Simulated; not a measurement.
Single points with PBE, PAW, spin-restricted, at the geometries given.

Problem. Rank them by formation energy per atom at these unrelaxed geometries, against the elements' usual phases, most negative first.
A.
BaTl2Cd2 (420 eV, 7×7×7 mesh on the cell that ran, as a rule the primitive one, fermi-dirac 0.1 eV)
```
Tl Cd Ba
1.0
     0.00000    4.97728    0.00000
     4.97728    0.00000    0.00000
     2.48864    2.48864   -6.08594
Tl Cd Ba
2 2 1
Direct
  0.38734 0.38734 0.22532
  0.61266 0.61266 0.77468
  0.75000 0.25000 0.50000
  0.25000 0.75000 0.50000
  0.00000 0.00000 0.00000
```
B.
SrZn2Sb2 (420 eV, 8×8×5 mesh on the cell that ran, as a rule the primitive one, fermi-dirac 0.1 eV)
```cif
data_structure
_symmetry_space_group_name_H-M 'P-3m1'
_symmetry_Int_Tables_number 164
_cell_length_a 4.6459
_cell_length_b 4.6459
_cell_length_c 7.7399
_cell_angle_alpha 90.000
_cell_angle_beta 90.000
_cell_angle_gamma 120.000
_cell_volume 144.68
loop_
_atom_site_label
_atom_site_type_symbol
_atom_site_symmetry_multiplicity
_atom_site_Wyckoff_symbol
_atom_site_fract_x
_atom_site_fract_y
_atom_site_fract_z
_atom_site_occupancy
Zn1 Zn 2 d 0.33333 0.66667 0.62860 1
Sb1 Sb 2 d 0.33333 0.66667 0.25710 1
Sr1 Sr 1 a 0.00000 0.00000 0.00000 1
```
C.
YTe2 (420 eV, 8×8×4 mesh on the cell that ran, as a rule the primitive one, fermi-dirac 0.1 eV)
Space group P4/nmm:1 (No. 129). a = 4.515 Å, b = 4.515 Å, c = 9.094 Å, α = 90.00°, β = 90.00°, γ = 90.00°
```
atom  site  symmetry       x       y       z
  Te    2a      -4m2  0.0000  0.0000  0.0000
  Te    2c       4mm  0.5000  0.0000  0.6380
   Y    2c       4mm  0.5000  0.0000  0.2750
```

Solution. C (-1.15 eV), B (-0.47 eV), A (-0.23 eV).

Origins: SrZn2Sb2, a known structure type with other elements, at an estimated volume; BaTl2Cd2, a known structure type with other elements, at an estimated volume; YTe2, a known structure type with other elements, at an estimated volume.

Time and hardware: 3 timed runs behind this (inputs of 5 to 6 atoms) took 78 to 97 s of wall time each, on one thread (processor not recorded). The program was a development build.
